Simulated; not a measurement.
Theory: DFT PBE, scalar-relativistic, plane waves, PAW. All cells share a 420 eV cutoff and Γ-centred k meshes spaced about 0.3 Å⁻¹ or finer (0.25 for metals, 2π included). No spin polarisation in the final relaxations.

All energies are static (0 K, no zero-point motion). All come from trial cells, and lower structures may exist.

Question: These unrelaxed guesses for Si₂Sb₂Te are each relaxed within their symmetry. Order them by the energy at which they end, lowest first.
A.

```
CELL_PARAMETERS angstrom
2.94278 -4.63037 0.00000
2.94278 4.63037 0.00000
0.00000 0.00000 9.92665
ATOMIC_POSITIONS crystal
Si 0.32597 0.32597 0.64847
Si 0.67403 0.67403 0.64847
Si 0.32597 0.32597 0.35153
Si 0.67403 0.67403 0.35153
Sb 0.00000 0.50000 0.71848
Sb 0.50000 0.00000 0.28152
Sb 0.00000 0.50000 0.28152
Sb 0.50000 0.00000 0.71848
Te 0.00000 0.50000 0.00000
Te 0.50000 0.00000 0.00000
```

B.

```
CELL_PARAMETERS angstrom
1.97500 1.14027 9.00000
-1.97500 1.14027 9.00000
0.00000 -2.28053 9.00000
ATOMIC_POSITIONS crystal
Si 0.60000 0.60000 0.60000
Si 0.40000 0.40000 0.40000
Sb 0.21200 0.21200 0.21200
Sb 0.78800 0.78800 0.78800
Te 0.00000 0.00000 0.00000
```

C.

```
CELL_PARAMETERS angstrom
6.17871 -3.83678 0.00000
6.17871 3.83678 0.00000
0.00000 0.00000 6.77666
ATOMIC_POSITIONS crystal
Si 0.67280 0.97460 0.71850
Si 0.02540 0.32720 0.71850
Si 0.97460 0.67280 0.21850
Si 0.32720 0.02540 0.21850
Sb 0.90370 0.65810 0.86570
Sb 0.34190 0.09630 0.86570
Sb 0.09630 0.34190 0.36570
Sb 0.65810 0.90370 0.36570
Te 0.78590 0.21410 0.77000
Te 0.21410 0.78590 0.27000
```

Answer: C (ends in Cmc2_1, 0 meV/atom), B (ends in R-3m, 84 meV/atom), A (ends in Cmmm, 127 meV/atom). Even the lowest end lies +0.13 eV/atom against the elements.

Spin–orbit coupling, which can matter for Sb and Te, is left out. With atoms moved at random, Cmc2_1 came back. Without a clear test, and held by symmetry: R-3m and Cmmm. Some types were kept out of the candidates beforehand, so the set may lack a known form.

Cost: 6 of the runs behind this (PBE cell relaxation; inputs of 5 to 10 atoms) took 12 s to 4.4 min of wall time each (median 1.9 min), on one thread of Intel Xeon 6975P-C (Granite Rapids). Launch command: `dft run input.yaml --threads 1 --pin off --max-ram 2560MiB --backend cpu --events-out ev --progress --plain --runs-dir out`. The hosts were shared, and the program was a development build.
